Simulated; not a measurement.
# CaLaAu single point

Input file of the program:

```yaml
crystal:
  lattice:
    - [0.0148, 3.372858, 3.427322]
    - [3.367594, -0.047762, 3.489884]
    - [3.383822, 3.451648, -0.06399]
  atoms:
    - { symbol: Ca, position: [0.010935, 0.906081, 0.006263] }
    - { symbol: Au, position: [0.308609, 0.276633, 0.145122] }
    - { symbol: La, position: [0.503738, 0.561774, 0.489074] }
kpoints:
  mp_grid: { grid: [5, 5, 5], shift: [0.0, 0.5, 0.5] }
magnetization:
  spin_polarized: false
scf:
  occupations: { method: fermi_dirac }
  lower_state_search: "off"
  max_iter: 200
hamiltonian:
  pseudopotentials: { kind: paw }
  xc: pbe
basis:
  ecutwfc: 420
  fft_grid_basis: typed
output:
  forces: true
  stress: true
  eigenvalues: true
  bader: true
  populations: true
  elf: true
  write_potential: true
  volumetric_format: npy
  dos:
    e_range: [-12, 8]
    de: 0.05
    projected: { site_lists: { Au: [Au], Ca: [Ca], La: [La] } }
checkpoint:
  read: saved_state
```

The saved state is an earlier solution for the same cell, perhaps on another mesh. 

Excerpt of what it printed:

```
La: projections on atomic orbitals take those of the free atom [Kr 4d10] 4f0 5s2 5p6 5d1 6s2, of charge +0.00 (hamiltonian.pseudopotentials.projection_atoms); the dataset's partial waves leave at most 1.9e-5 of an orbital's norm unspanned inside its sphere
Pseudopotentials: kind: paw
Pseudopotential: Ca, paw, valence charge 10, recommended cutoff 420 eV (normal), Ca.paw
Pseudopotential: Au, paw, valence charge 19, recommended cutoff 420 eV (normal), Au.paw
Pseudopotential: La, paw, valence charge 11, recommended cutoff 420 eV (normal), La.paw
Functional definition: PBE
  exchange = pbe_x(kappa = kappa, mu = beta*pi^2/3)
  correlation = pbe_c(beta = beta)
Crystal: 3 atoms, lattice volume = 80.771 Å³
Basis set: ecut = 420 eV, 1547 PW (Γ), exchange–correlation on 72×72×72 points (8 copies of the dense FFT grid, shifted against one another)
Bands: 24, of which v1, the nominal top of the filled ones, is band 20 counted from 1 (19 counted from 0)
Symmetry: 1 space group operations
Space group: P1 (ITA 1), of the structure as read, at distance tolerance 4.3e-5 Å
k-points: 63 of 125 (time reversal used)
Initial density: read from a saved state, or passed on in memory by an earlier SCF of this step, an earlier step, the calling program or the single point that the run made first
Functional: x = pbe(κ = 0.804, μ = 0.2195), c = pbe(β = 0.0667)
Free energy (F): -21215.9032 eV
Harris-Foulkes:  -21215.9032 eV  (|F-HF|=6.70e-9)
Internal energy: -21215.8147 eV  (E = F + TS)
E sigma→0 (E₀):  -21215.8590 eV
Entropy (-TS):   -0.0885 eV (-29.504 meV/atom)
Fermi energy:    12.3359 eV
--- Per-component energies (eV) ---
  E_band       = -518.3166
  E_kinetic    = 1087.9867
  E_local      = -4009.8013  (includes V_loc(G=0)·N_el)
  E_nonlocal   = 229.6625
  E_hartree    = 1631.6403
  E_xc         = -509.7887
  E_vxc        = -600.9954  (∫ρ·V_xc dr)
  E_paw        = -15980.2849  (= ΣΔE_a)
  E_vpaw       = -488.4570  (= ΣTr[D̂ρ^β])
  E_aug_tail   = 0.0014  (compensation charges beyond the density's cutoff)
  E_ewald      = -3665.2308
  E_smearing   = -0.0885  (= −TS)
--- Stress (GPa, compression-positive) ---
       16.1018      -4.2492      -2.8844
       -4.2492      14.8670      -6.1529
       -2.8844      -6.1529      14.8247
  P = ⅓ Tr σ = 15.2645 GPa (152.645 kbar)
--- Löwdin populations: 3 sites ---
  site symbol       q [e]
     0     Ca      8.6603
     1     Au     18.7221
     2     La     11.9998
  spilling = 0.0154 (of n_electrons = 40.0000)
--- Bader charges: 3 sites ---
  site symbol  charge [e]  shift [e]
     0     Ca      1.0577     0.0004
     1     Au     -1.9992     0.0004
     2     La      0.9415     0.0000
```

Origin: a cell with some sites substituted, so it need not be a known compound. Caveats: the k mesh is coarse if the cell is a metal; atoms or cell far from equilibrium; f levels without a U or exact exchange are poorly placed.

Time and hardware: the run behind this (3 atoms in its input) took 20 s (wall time) on 2 threads (processor not recorded). The program was a development build.
